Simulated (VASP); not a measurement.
# Pt: convergence, band structure

Pt, Fm-3m (no. 225), 1 atom in the cell. PBE; PAW potentials Pt (PBE set). VASP 6.6.1.

Wanted: band energies at the path's corners within 0.02 eV.

What the run is for: bands; Route: KPOINTS_OPT.

Caution: the series after EDIFF ran at its loose choice, so their scatter is partly unfinished convergence.

Band energies at the path's corners: the two highest filled and two next bands alone, counted from the Fermi level of the mesh, whose own shifts they hold.

POSCAR:
```
Pt
1.0
    0.0000000000      1.9609000000      1.9609000000
    1.9609000000      0.0000000000      1.9609000000
    1.9609000000      1.9609000000      0.0000000000
Pt
1
Direct
    0.0000000000      0.0000000000      0.0000000000
```

The series start from Plane-wave cutoff (eV): 260; Smearing width (eV): 0.1; k-point mesh: 13 × 13 × 13; Electronic threshold (eV): 1e-6; Precision mode (PREC): Accurate; Bands in all (NBANDS): 19; Aspherical gradient terms in the spheres (LASPH): yes; Highest l that the mixer handles (LMAXMIX): 4. Each series keeps the choices made before it, and each single choice may use up half of a tolerance.

## Plane-wave cutoff (eV)

| Plane-wave cutoff (eV) | Band energies at the path's corners, largest deviation (eV) | Time (s) |
|---|---|---|
| 180 | 0.363 | 13 |
| 230 | 0.056 | 16 |
| 260 | 0.016 | 22 |
| 300 | 0.012 | 21 |
| 370 | 0.002 | 33 |
| 460 (reference) | 0.000 | 53 |

Chosen: 370, the loosest value from which every tighter one stays within half of the tolerance.

## Smearing width (eV)

| Smearing width (eV) | Band energies at the path's corners, largest deviation (eV) | Time (s) |
|---|---|---|
| 0.4 | 0.019 | 37 |
| 0.3 | 0.019 | 34 |
| 0.2 | 0.016 | 37 |
| 0.15 | 0.013 | 39 |
| 0.1 | 0.008 | 33 |
| 0.05 (reference) | 0.000 | 39 |

Chosen: 0.1.

These runs use the 13 × 13 × 13 mesh, and narrower widths need denser meshes.

## k-point mesh

| k-point mesh | Band energies at the path's corners, largest deviation (eV) | Time (s) |
|---|---|---|
| 5 × 5 × 5 | 0.086 | 17 |
| 7 × 7 × 7 | 0.162 | 22 |
| 8 × 8 × 8 | 0.038 | 22 |
| 10 × 10 × 10 | 0.017 | 28 |
| 13 × 13 × 13 | 0.019 | 33 |
| 16 × 16 × 16 | 0.010 | 58 |
| 19 × 19 × 19 (reference) | 0.000 | 69 |

Chosen: 19 × 19 × 19; the next looser run is off by more than half of the tolerance, so convergence isn't shown beyond this value.

## Electronic threshold (eV)

| Electronic threshold (eV) | Band energies at the path's corners, largest deviation (eV) | Time (s) |
|---|---|---|
| 0.001 | 0.001 | 48 |
| 0.0001 | 0.000 | 63 |
| 1e-5 | 0.000 | 55 |
| 1e-6 | 0.000 | 69 |
| 1e-7 (reference) | 0.000 | 73 |

Chosen: 0.001.

## Precision mode (PREC)

| Precision mode (PREC) | Band energies at the path's corners, largest deviation (eV) | Time (s) |
|---|---|---|
| SingleN | 0.000 | 31 |
| Normal | 0.000 | 30 |
| Accurate (reference) | 0.000 | 48 |

Chosen: SingleN.

## Bands in all (NBANDS)

| Bands in all (NBANDS) | Band energies at the path's corners, largest deviation (eV) | Time (s) |
|---|---|---|
| 10 | 0.000 | 15 |
| 11 | 0.000 | 19 |
| 12 | 0.000 | 20 |
| 14 | 0.000 | 24 |
| 19 | 0.000 | 31 |
| 29 (reference) | 0.000 | 49 |

Chosen: 10.

## Aspherical gradient terms in the spheres (LASPH)

| Aspherical gradient terms in the spheres (LASPH) | Band energies at the path's corners, largest deviation (eV) | Time (s) |
|---|---|---|
| no | 0.006 | 16 |
| yes (reference) | 0.000 | 15 |

Chosen: no.

## Highest l that the mixer handles (LMAXMIX)

| Highest l that the mixer handles (LMAXMIX) | Band energies at the path's corners, largest deviation (eV) | Time (s) |
|---|---|---|
| 2 | 0.001 | 17 |
| 4 | 0.000 | 16 |
| 6 (reference) | 0.000 | 16 |

Chosen: 2.

## All choices together

| Input | Band energies at the path's corners, largest deviation (eV) | Time (s) |
|---|---|---|
| the program's defaults (naive) | 0.070 | 4.9 |
| chosen settings | 0.006 | 17 |
| reference settings throughout | 0.000 | 118 |

The chosen settings stay within the tolerance of the reference run, but the reference itself isn't shown to be converged in: k-point mesh.

## The input

INCAR:
```
SYSTEM = Pt
  GGA = PE
  ISMEAR = 1
  SIGMA = 0.1
  LWAVE = .FALSE.
  LCHARG = .FALSE.
  NBANDS = 10
  PREC = SingleN
  LASPH = .FALSE.
  LREAL = .FALSE.
  ALGO = Normal
  EDIFF = 0.001
  NELM = 120
  GGA_COMPAT = .FALSE.
  ENCUT = 370
  LMAXMIX = 2
```

KPOINTS:
```
Automatic mesh
0
Gamma
  19 19 19
  0 0 0
```

KPOINTS_OPT:
```
path GXWKGLUWLK,UX
12
line-mode
reciprocal
 0.0000000000  0.0000000000  0.0000000000  G
 0.5000000000  0.0000000000  0.5000000000  X

 0.5000000000  0.0000000000  0.5000000000  X
 0.5000000000  0.2500000000  0.7500000000  W

 0.5000000000  0.2500000000  0.7500000000  W
 0.3750000000  0.3750000000  0.7500000000  K

 0.3750000000  0.3750000000  0.7500000000  K
 0.0000000000  0.0000000000  0.0000000000  G

 0.0000000000  0.0000000000  0.0000000000  G
 0.5000000000  0.5000000000  0.5000000000  L

 0.5000000000  0.5000000000  0.5000000000  L
 0.6250000000  0.2500000000  0.6250000000  U

 0.6250000000  0.2500000000  0.6250000000  U
 0.5000000000  0.2500000000  0.7500000000  W

 0.5000000000  0.2500000000  0.7500000000  W
 0.5000000000  0.5000000000  0.5000000000  L

 0.5000000000  0.5000000000  0.5000000000  L
 0.3750000000  0.3750000000  0.7500000000  K

 0.6250000000  0.2500000000  0.6250000000  U
 0.5000000000  0.0000000000  0.5000000000  X
```

Commands:
```
cat potpaw_PBE.64/Pt/POTCAR > POTCAR
mpirun -np 1 vasp_std > vasp.out
```

Limits: Spin-orbit coupling is off, though it shifts bands of the heavy elements by a tenth of an eV or more.

The chosen input took VASP 6.6.1 17 s on 1 core (AMD EPYC 7R43 (Zen 3)), a shared host.

## An input that fails: too few bands

VASP's message: The number of bands is not sufficient to hold all electrons. I am sorry, but this calculation does not make sense. If you want to calculate only selected states, you need to set either EFERMI or EREF. EREF specifies around which energy states are supposed to be calculated. I found NBANDS = 4, NELECT = ….

Changes against the starting input:
```
- NBANDS = 19
- NELM = 120
+ NBANDS = 4
+ NELM = 91
```
